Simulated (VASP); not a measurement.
The system is TbS.

```
CELL_PARAMETERS angstrom
0.00000 2.75800 2.75800
2.75800 0.00000 2.75800
2.75800 2.75800 0.00000
ATOMIC_POSITIONS crystal
Tb 0.50000 0.50000 0.50000
S 0.00000 0.00000 0.00000
```

The cell comes from a database or a generator and needn't be the stable form of this composition.

Base run:

```yaml
Program: VASP 6.6.1
Functional: LDA
Potentials_or_basis: VASP PAW PBE potentials, release 64 (Tb, S)
Cutoff: 520 eV
k_mesh: 6 × 6 × 6
Occupations: gaussian, width 0.05 eV
Spin: collinear spin, ferromagnetic start
Starting_moments: "[6.0, 0.0] μB"
Hubbard_terms: Tb f U = 6 eV
```

Its results: pressure -3.8 GPa; site moments Tb +5.90; S -0.03 μB.

The run is repeated on the same cell with these changes: further incar settings from ALGO = Normal; EDIFF = 1e-06; NBANDS = 24 to ALGO = Normal; EDIFF = 1e-06; fixed moment from none to 4 μB. What comes out?

Pressure 0.0 GPa; site moments Tb +4.96; S -0.27 μB.

Caveats: the magnetic or orbital state may not be the lowest; the PAW data sets were made with another functional, which shifts forces and pressure a little; the moment is held away from its start (some runs); the total moment is fixed, so each spin has its own Fermi level (some runs).

Of two timed runs behind this (LDA+U single point; inputs of 2 atoms), the shorter needed 28 s of wall time and the longer 64 s, on one MPI rank of Intel Xeon 6975P-C (Granite Rapids). Launch command: `mpirun -np 1 vasp_std > vasp.out`. The hosts were shared, so the times are rough.
